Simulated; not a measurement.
Method: DFT PBE, scalar-relativistic, plane waves, PAW. All cells share a 420 eV cutoff and Γ-centred k meshes spaced about 0.3 Å⁻¹ or finer (0.25 for metals, 2π included). No spin polarisation.

A search over trial structures of Be₂ZnSe gave this relaxed cell.

```cif
data_structure
_symmetry_space_group_name_H-M 'P 1'
_symmetry_Int_Tables_number 1
_cell_length_a 3.9374
_cell_length_b 3.9374
_cell_length_c 14.2170
_cell_angle_alpha 90.000
_cell_angle_beta 90.000
_cell_angle_gamma 120.000
_cell_volume 190.88
loop_
_atom_site_label
_atom_site_type_symbol
_atom_site_fract_x
_atom_site_fract_y
_atom_site_fract_z
_atom_site_occupancy
Be1 Be 0.66667 0.33333 0.71208 1
Be2 Be 0.00000 0.00000 0.73814 1
Be3 Be 0.99265 0.65570 0.85339 1
Be4 Be 0.66306 0.00735 0.85339 1
Be5 Be 0.34430 0.33694 0.85339 1
Be6 Be 0.33333 0.66667 0.73549 1
Zn1 Zn 0.00000 0.00000 0.24730 1
Zn2 Zn 0.66667 0.33333 0.00178 1
Zn3 Zn 0.33333 0.66667 0.48457 1
Se1 Se 0.33333 0.66667 0.31102 1
Se2 Se 0.66667 0.33333 0.54999 1
Se3 Se 0.00000 0.00000 0.07344 1
```

Question: Is this structure dynamically stable?

Answer: As far as tested, yes. The phonons at Γ show no imaginary mode. (Phonon run: 12×12×4 k mesh, Gaussian smearing of 0.10 eV.) After random moves of the atoms it relaxes back. Other q points weren't tested. The optical modes at Γ run from 38 to 628 cm⁻¹. Be on a site of symmetry 3 has 9 Be at 2.30–2.38 Å and 1 Se at 2.30 Å; around Be on a second site of symmetry 3 lie 3 Be at 2.12 Å and 6 Be at 2.27–2.30 Å; Zn on its first site has 4 Se at 2.45–2.47 Å and 12 Zn at 3.94–4.17 Å; Se on its first site is surrounded by 4 Zn at 2.45–2.47 Å; 6 more sites not described.

Phonons of metals hang on the k mesh and the smearing.

Wall time of the runs, where recorded: PBE cell relaxation (12 atoms), 7.2 min on one thread; PBE phonon run, 37 min on 3 threads. They ran on Intel Xeon 6975P-C (Granite Rapids). Launch command of the longer: `dft run input.yaml --threads 3 --pin off --max-ram 7680MiB --backend cpu --events-out ev --progress --plain --runs-dir out`. Each time covers all that its run computed. The hosts were shared with other jobs. The program was a development build.
